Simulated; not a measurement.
Input

```yaml
crystal:
  lattice:
    - [-1.4821576063, 1.4821576063, 1.4821576063]
    - [1.4821576063, -1.4821576063, 1.4821576063]
    - [1.4821576063, 1.4821576063, -1.4821576063]
  atoms:
    - { symbol: Ir, position: [0.0, 0.0, 0.0], spin: 0.791 }
hamiltonian:
  xc: r2scan
  pseudopotentials:
    kind: paw
    paw:
      Ir: "pseudopotentials/Ir.paw"
basis:
  ecutwfc: 500
  fft_grid_basis: typed
kpoints:
  mp_grid: { grid: [23, 23, 23], shift: [0, 0, 0] }
magnetization:
  spin_polarized: true
scf:
  occupations: { method: fermi_dirac, width: 0.05 }
output:
  stress: true
```

Terminal output

```
Engine: dft, aarch64-unknown-linux-gnu
Pseudopotentials: kind: paw
Pseudopotential: Ir, paw, valence charge 17, recommended cutoff 500 eV (meta_gga) 
Functional definition: r2SCAN
  parameter k0 = 0.174
  parameter k1 = 0.065
  parameter a1 = 4.9479
  exchange = r2scan_x(k0 = k0, k1 = k1, a1 = a1)
  correlation = r2scan_c
Crystal: 1 atoms, lattice volume = 13.024 Å³
Basis set: ecut = 500 eV, 321 PW (Γ), exchange–correlation on 80×80×80 points (64 copies of the dense FFT grid, shifted against one another)
Bands: 13, of which v1, the nominal top of the filled ones, is band 9 counted from 1 (8 counted from 0)
Symmetry: 48 space group operations
Space group: Im-3m (ITA 229), of the structure as read, at distance tolerance 2.4e-5 Å
Magnetic group: BNS 229.140 (UNI 1642), of the structure as read, at distance tolerance 2.4e-5 Å
k-points: 364 of 12167
Non-local potential: Ir, projectors of the file, l = 0: 3, l = 1: 2, l = 2: 2, l = 3: 1
PAW form: soft (Blöchl's): semilocal exchange-correlation on the pseudo side does not see the compensation charge
PAW frozen core: Ir, regenerated for the run's functional (the file was generated under x = pbe(κ = 0.804, μ = 0.2195149727645171), c = pbe(β = 0.06672455060314922))
PAW one-centre angular grid: Ir, 590 points (default); XC on 160 Gauss nodes
Initial density: superposition of atomic densities (chi_scale 0.1, normalization cell)
Starting moments: Σ|m| = 0.791 μB on 1 of 1 site
Initial wavefunctions: pseudopotential atomic-orbital guess
Functional: x = r2scan, c = r2scan; τ floored in thin density (d = 2e-4 eV/Å³)
iter 1 solved again at ethr=9.24e-4 eV; its pass at ethr=3.10e-3 eV (dr2=1.57e-1 eV) is discarded
SCF iter   1: F=—  HF=-11947.506492 eV  |F-HF|=—  |Δ(HF+E_count)|=         —  Δρ=2.73e-2 (↑2.73e-2 ↓2.39e-2)  dr2=1.53e-1  dr2_τ=7.97e-3  dr2_m=2.73e-2  M=0.644 μB ∫|m|=0.644 μB  β_m=1.00  ethr=9.24e-4  ⟨swp⟩=2.0  Hψ=73069  notcnv=0
Mixer restart at iter 1: flushing history
SCF iter   2: F=—  HF=-11947.525580 eV  |F-HF|=—  |Δ(HF+E_count)|=         —  Δρ=1.22e-2 (↑1.22e-2 ↓1.02e-2)  dr2=2.59e-2  dr2_τ=2.16e-3  dr2_m=3.09e-3  M=0.634 μB ∫|m|=0.643 μB  β_m=1.00  ethr=9.03e-4  ⟨swp⟩=3.2  Hψ=18584  notcnv=0
Mixer restart at iter 2: flushing history
SCF iter   3: F=—  HF=-11947.643488 eV  |F-HF|=—  |Δ(HF+E_count)|=   1.18e-1  Δρ=6.62e-3 (↑6.62e-3 ↓6.10e-3)  dr2=3.90e-3  dr2_τ=6.74e-4  dr2_m=7.82e-4  M=0.658 μB ∫|m|=0.671 μB  β_m=1.00  ethr=1.52e-4  ⟨swp⟩=3.0  Hψ=23477  notcnv=0  defer=71  κ⁻¹=1.0e0(r=1)
SCF iter   4: F=—  HF=-11947.737252 eV  |F-HF|=—  |Δ(HF+E_count)|=   9.38e-2  Δρ=3.59e-3 (↑3.59e-3 ↓3.44e-3)  dr2=1.33e-3  dr2_τ=1.47e-4  dr2_m=8.71e-5  M=0.678 μB ∫|m|=0.696 μB  β_m=1.00  ethr=2.30e-5  ⟨swp⟩=2.3  Hψ=14671  notcnv=0  defer=71  κ⁻¹=3.7e-2(r=2)
SCF iter   5: F=—  HF=-11947.777354 eV  |F-HF|=—  |Δ(HF+E_count)|=   4.01e-2  Δρ=2.46e-3 (↑2.05e-3 ↓2.46e-3)  dr2=6.34e-4  dr2_τ=4.94e-5  dr2_m=2.69e-5  M=0.671 μB ∫|m|=0.690 μB  β_m=1.00  ethr=7.85e-6  ⟨swp⟩=2.5  Hψ=14698  notcnv=0  defer=71  κ⁻¹=6.8e-3(r=3)
SCF iter   6: F=—  HF=-11947.799896 eV  |F-HF|=—  |Δ(HF+E_count)|=   2.25e-2  Δρ=2.07e-3 (↑1.35e-3 ↓2.07e-3)  dr2=2.78e-4  dr2_τ=3.02e-5  dr2_m=9.68e-5  M=0.645 μB ∫|m|=0.664 μB  β_m=1.00  ethr=3.73e-6  ⟨swp⟩=2.4  Hψ=15059  notcnv=0  defer=71  κ⁻¹=9.4e-4(r=4)
SCF iter   7: F=—  HF=-11947.811889 eV  |F-HF|=—  |Δ(HF+E_count)|=   1.20e-2  Δρ=1.29e-3 (↑8.84e-4 ↓1.29e-3)  dr2=1.22e-4  dr2_τ=4.67e-6  dr2_m=8.52e-6  M=0.599 μB ∫|m|=0.617 μB  β_m=1.00  ethr=1.63e-6  ⟨swp⟩=2.1  Hψ=15462  notcnv=0  defer=71  κ⁻¹=2.3e-4(r=5)
SCF iter   8: F=—  HF=-11947.814880 eV  |F-HF|=—  |Δ(HF+E_count)|=   2.99e-3  Δρ=7.09e-4 (↑7.09e-4 ↓4.34e-4)  dr2=2.28e-5  dr2_τ=3.95e-6  dr2_m=1.82e-5  M=0.586 μB ∫|m|=0.603 μB  β_m=1.00  ethr=7.18e-7  ⟨swp⟩=2.0  Hψ=15724  notcnv=0  defer=71  κ⁻¹=5.7e-5(r=6)
SCF iter   9: F=—  HF=-11947.814851 eV  |F-HF|=—  |Δ(HF+E_count)|=   2.86e-5  Δρ=3.10e-4 (↑3.10e-4 ↓1.83e-4)  dr2=1.02e-5  dr2_τ=3.75e-7  dr2_m=1.48e-6  M=0.606 μB ∫|m|=0.624 μB  β_m=1.00  ethr=1.34e-7  ⟨swp⟩=2.0  Hψ=15722  notcnv=0  defer=71  κ⁻¹=4.0e-5(r=7)
SCF iter  10: F=—  HF=-11947.815050 eV  |F-HF|=—  |Δ(HF+E_count)|=   1.98e-4  Δρ=1.04e-4 (↑8.75e-5 ↓1.04e-4)  dr2=1.73e-6  dr2_τ=3.29e-8  dr2_m=4.75e-8  M=0.608 μB ∫|m|=0.626 μB  β_m=1.00  ethr=5.99e-8  ⟨swp⟩=2.0  Hψ=14966  notcnv=0  defer=71  κ⁻¹=2.3e-5(r=8)
SCF iter  11: F=—  HF=-11947.815112 eV  |F-HF|=—  |Δ(HF+E_count)|=   6.18e-5  Δρ=3.44e-5 (↑2.28e-5 ↓3.44e-5)  dr2=8.03e-8  dr2_τ=1.17e-8  dr2_m=6.69e-8  M=0.606 μB ∫|m|=0.624 μB  β_m=1.00  ethr=1.02e-8  ⟨swp⟩=2.1  Hψ=14345  notcnv=0  defer=71  κ⁻¹=1.6e-5(r=8)
SCF iter  12: F=—  HF=-11947.815118 eV  |F-HF|=—  |Δ(HF+E_count)|=   5.99e-6  Δρ=9.02e-6 (↑6.18e-6 ↓9.02e-6)  dr2=6.75e-9  dr2_τ=8.23e-10  dr2_m=2.73e-9  M=0.605 μB ∫|m|=0.623 μB  β_m=1.00  ethr=4.72e-10  ⟨swp⟩=2.0  Hψ=15915  notcnv=0  defer=71  κ⁻¹=1.1e-5(r=8)
SCF iter  13: F=—  HF=-11947.815118 eV  |F-HF|=—  |Δ(HF+E_count)|=   2.54e-7  Δρ=5.23e-6 (↑4.07e-6 ↓5.23e-6)  dr2=1.79e-9  dr2_τ=4.03e-10  dr2_m=1.42e-9  M=0.605 μB ∫|m|=0.623 μB  β_m=1.00  ethr=3.97e-11  ⟨swp⟩=2.0  Hψ=15864  notcnv=0  defer=71  κ⁻¹=2.9e-6(r=8)
SCF iter  14: F=—  HF=-11947.815118 eV  |F-HF|=—  |Δ(HF+E_count)|=   8.21e-8  Δρ=1.71e-6 (↑1.37e-6 ↓1.71e-6)  dr2=1.86e-10  dr2_τ=4.56e-11  dr2_m=1.37e-10  M=0.604 μB ∫|m|=0.623 μB  β_m=1.00  ethr=1.05e-11  ⟨swp⟩=2.0  Hψ=15959  notcnv=0  defer=71  κ⁻¹=8.3e-7(r=8)
SCF iter  15: F=-11947.815118 eV  HF=-11947.815118 eV  |F-HF|=7.82e-11  |Δ(HF+E_count)|=   7.27e-9  Δρ=4.36e-7 (↑4.36e-7 ↓3.30e-7)  dr2=3.89e-12  dr2_τ=2.99e-12  dr2_m=1.32e-11  M=0.604 μB ∫|m|=0.623 μB  ethr=1.10e-12  ⟨swp⟩=1.0  Hψ=29474  notcnv=0
SCF 1 converged in 15 iterations: F = -11947.815118 eV  dr2 = 3.89e-12
this state was not tested for a lower state beside it, because the mixer in use, unlike msr1, does not test its closes by its own steps (another_mixer; see scf.mixing.algorithm and scf.lower_state_search)
SCF converged after 15 iterations
Magnetization: 0.6044 μB (8.8022 up, 8.1978 down)
Absolute magnetization: 0.6226 μB (∫|ρ↑−ρ↓|, with the PAW one-centre terms)
Spin contamination: 0.0053 ħ² per cell (⟨S²⟩ above its minimum at these occupations)
Per-site moments (μB) at R_I (Å): [(0.5826870450097328, 1.058958565061211)]
Free energy (F): -11947.815118 eV
Harris-Foulkes:  -11947.815118 eV  (|F-HF|=7.82e-11)
Internal energy: -11947.806223 eV  (E = F + TS)
E sigma→0 (E₀):  -11947.810671 eV
Entropy (-TS):   -0.008895 eV (-8.895 meV/atom)
Fermi energy:    28.174454 eV
--- Per-component energies (eV) ---
  E_band       = -57.406571
  E_kinetic    = 630.074592
  E_local      = -974.425745  (includes V_loc(G=0)·N_el)
  E_nonlocal   = 75.443792
  E_hartree    = 383.986305
  E_xc         = -257.256675
  E_vxc        = -336.241948  (∫ρ·V_xc dr)
  E_paw        = -9250.815863  (= ΣΔE_a)
  E_vpaw       = -241.111392  (= ΣTr[D̂ρ^β])
  E_aug_tail   = -0.000015  (compensation charges beyond the density's cutoff)
  E_vtau       = 20.881494  (kinetic-family band-sum trace: ∫τ·v_τ [+ j·A + Jᵃ·Aᵃ] dr)
  E_ewald      = -2554.495722
  E_core_change = -0.316894  (= ΣΔE_core)
  E_smearing   = -0.008895  (= −TS)
  E_closure    = 0.000000  (closes the sum)
  Σ components = -11947.815118   (vs F -11947.815118, Δ=0.00e0)
--- Stress (GPa, compression-positive) ---
       57.393223      -0.000000       0.000000
        0.000000      57.393223       0.000000
        0.000000       0.000000      57.393223
  P = ⅓ Tr σ = 57.3932 GPa (573.932 kbar)
```

A run of the r2SCAN equation of state behind this needed 6.5 s of wall time on 2 threads of Intel Xeon Platinum 8259CL (Skylake/Cascade Lake), with a peak memory of 0.38 GiB. The command was `dft run input.yaml --threads 2 --pin off --max-ram 6144MiB --backend cpu --events-out ev --progress --plain --runs-dir out`. The host was shared, and the program was a development build.
